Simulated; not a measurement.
Cu Kα1 powder pattern (kinematic, no thermal factors).
2θ (°) (relative intensity): 16.86 (100), 24.34 (27), 29.42 (48), 29.75 (16), 34.10 (1), 38.54 (9), 45.64 (12), 49.87 (7), 52.18 (10), 52.39 (6), 53.02 (7), 58.38 (4), 58.96 (11), 61.03 (9), 63.81 (5), 66.71 (5), 69.36 (4), 69.90 (5), 75.06 (6), 79.43 (1), 82.60 (6), 84.40 (4), 85.07 (4), 85.91 (1), 89.50 (2)

The pattern is computed from a structure relaxed with DFT PBE, scalar-relativistic, plane waves, PAW. No spin polarisation. Its elements are O, V.

**Question.** Give the structure.

**Answer.** V₂O₅.
Space group P-62m (No. 189). a = 6.068 Å, b = 6.068 Å, c = 3.654 Å, α = 90.00°, β = 90.00°, γ = 120.00°
```
atom  site  symmetry       x       y       z
   V    2d      -6.. 0.3333  0.6667  0.5000
   O    2c      -6.. 0.3333  0.6667  0.0000
   O    3g       m2m  0.0000  0.5543  0.5000
```

A pattern alone doesn't exclude other cells with like lines; this is the one computed.

Another cell of V2O5 relaxed alike, in Imm2, lies 165 meV/atom lower, so this cell isn't the stable form at this level.

The structure comes from a generated guess; another structure or a mixture of phases may lie lower.

Wall times with 7 atoms in the input, where recorded: PBE cell relaxation (2 runs), 44 s to 3.2 min each; PBE single point, 2.7 min. They ran on one thread of AMD EPYC 9R45 (Zen 5) or Arm Neoverse V1. The times give a sense of scale, and aren't a controlled comparison. The hosts were shared with other jobs. The program was a development build.
